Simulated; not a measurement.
Theory: DFT PBE, scalar-relativistic, plane waves, PAW. Settings: cutoff 420 eV, Γ-centred meshes spaced at most about 0.3 Å⁻¹, and about 0.25 Å⁻¹ or finer for metals (2π included), Gaussian smearing. No spin polarisation.

All energies are static (0 K, no zero-point motion).

Two relaxed structures of In2Te2O:

A.

```cif
data_structure
_symmetry_space_group_name_H-M 'P4/nmm:1'
_symmetry_Int_Tables_number 129
_cell_length_a 3.9475
_cell_length_b 3.9475
_cell_length_c 17.0609
_cell_angle_alpha 90.000
_cell_angle_beta 90.000
_cell_angle_gamma 90.000
_cell_volume 265.85
loop_
_atom_site_label
_atom_site_type_symbol
_atom_site_symmetry_multiplicity
_atom_site_Wyckoff_symbol
_atom_site_fract_x
_atom_site_fract_y
_atom_site_fract_z
_atom_site_occupancy
In1 In 2 c 0.50000 0.00000 0.66590 1
In2 In 2 c 0.00000 0.50000 0.93853 1
Te1 Te 2 c 0.50000 0.00000 0.83231 1
Te2 Te 2 c 0.00000 0.50000 0.60328 1
O1 O 2 a 0.50000 0.50000 0.00000 1
```

B.

```cif
data_structure
_symmetry_space_group_name_H-M 'Imm2'
_symmetry_Int_Tables_number 44
_cell_length_a 4.4782
_cell_length_b 12.3950
_cell_length_c 6.0811
_cell_angle_alpha 90.000
_cell_angle_beta 90.000
_cell_angle_gamma 90.000
_cell_volume 337.55
loop_
_atom_site_label
_atom_site_type_symbol
_atom_site_symmetry_multiplicity
_atom_site_Wyckoff_symbol
_atom_site_fract_x
_atom_site_fract_y
_atom_site_fract_z
_atom_site_occupancy
In1 In 4 d 0.50000 0.14379 0.53901 1
Te1 Te 4 d 0.00000 0.14967 0.23793 1
O1 O 2 b 0.50000 0.00000 0.69612 1
```

Question: Which form is favoured at zero pressure, and by what margin per atom?

Answer: B is lower, by 51 meV/atom. A has space group P4/nmm (No. 129), 26.6 Å³/atom and no gap on its mesh; B has space group Imm2 (No. 44), 33.8 Å³/atom and a gap of 1.14 eV. Counting O or Te atoms around In (for each partner element, those within 1.25 times its shortest distance or 1.15 times the sum of covalent radii, where it is the nearest in units of that sum or under 1.3; a plus sign parts groups by distance over the sum of covalent radii; a slash parts the counts of unlike sites), A has In 5/8+1 and B has In 4. Both come from invented guesses. The lowest form computed isn't among them: it has space group P-3m1 (No. 164), 35.8 Å³/atom and lies 13 meV/atom below the best shown.

Weakly bound directions are ill-defined at this level, which has no dispersion term (P4/nmm), and this can change margins and order among such cells. Spin–orbit coupling, which can matter for Te, is left out. Kohn–Sham gaps at this level usually fall short of measured ones. The missing spin–orbit coupling can work the other way here. Cells relaxed within their symmetry can be saddle points. Some candidate types were left out of the draw beforehand, so a known form may be missing.
